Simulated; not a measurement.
## Equation of state of LuBi

```
Lu Bi
1.0
     0.00000    3.11766    3.11766
     3.11766    0.00000    3.11766
     3.11766    3.11766    0.00000
Lu Bi
1 1
Direct
  0.00000 0.00000 0.00000
  0.50000 0.50000 0.50000
```

The cell was built from the rocksalt type and relaxed in the same program, and has space group Fm-3m; it needn't be a known or the stable phase.

Spin–orbit coupling is left out, though it moves levels of the heavy atoms by tenths of an eV or more.

All numbers are computed: DFT, PBE, all-electron LAPW, scalar-relativistic; DFT, PBE, PAW with the program's default frozen-core files, scalar-relativistic.

For LAPW: a Γ-centred 10×10×10 k mesh, Fermi–Dirac smearing of 0.08 eV, basis error target 0.5 meV/atom, no spin polarisation. PAW takes a cutoff of 420 eV at this cell. The runs share mesh, smearing and spin set-up. Plane-wave (PAW) pressures include the program's estimate of the Pulay term.

The cell above is scaled evenly, with fractional coordinates and shape held.

```tsv
V/V(cell)	V (Å³/atom)	P, LAPW (GPa)	P, PAW (GPa)	free energy over the lowest listed, PAW (meV/atom)
0.9405	28.500	3.82	3.81	20.2
0.9700	29.394	1.78	1.76	4.8
1.0000	30.303	0.00	-0.02	0.0
1.0300	31.212	-1.53	-1.54	4.5
1.0600	32.121	-2.83	-2.84	17.0
```

Q: What do Birch–Murnaghan fits to the pressures give?

A: LAPW: V0 = 30.30 Å³/atom, B0 = 55 GPa, B0′ = 4.2; PAW: V0 = 30.29 Å³/atom, B0 = 55 GPa, B0′ = 4.2.

PAW's V0 lies -0.02 % from the all-electron value and its B0 0.0 %. Symmetry fixes shape and coordinates here, so this is the relaxed modulus.

Time and hardware: 10 timed runs behind this (inputs of 2 atoms) needed 8.4 to 47 s of wall time each (median 26 s), on one thread of Intel Xeon Platinum 8259CL (Skylake/Cascade Lake). Launch command: `dft run input.yaml --threads 1 --pin off --max-ram 2048MiB --backend cpu --events-out ev --progress --plain --runs-dir out`. The hosts were shared, so the times are rough. The program was a development build.
